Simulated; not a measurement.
## Equation of state of lutetium, fcc

Method: DFT, PBEsol, plane waves (420 eV) with PAW, scalar-relativistic. The PAW files were generated under PBE, with cores re-solved for the functional.

The cell is scaled uniformly from the relaxed one, with fractional coordinates and shape fixed. Energies are extrapolated to zero smearing, pressures are those at the given smearing. Magnetic state: spin not included.

```tsv
V (Å³/atom)	E − E₀ (meV/atom)	P (GPa)
23.990	63.4	7.36
25.080	25.0	4.42
26.170	5.0	2.00
27.261	0.1	-0.01
28.351	7.8	-1.68
29.442	25.8	-3.08
30.532	52.4	-4.26
```

Q: Fit a third-order Birch-Murnaghan equation.

A: V₀ = 27.10 Å³/atom, B₀ = 47 GPa, B₀′ = 3.8.

Run times: 7 timed runs behind this (PBEsol equation of state) took 0.69 to 1.2 s of wall time each (median 0.86 s), on 2 threads of Intel Xeon 6975P-C (Granite Rapids). The hosts were shared, and the program was a development build.
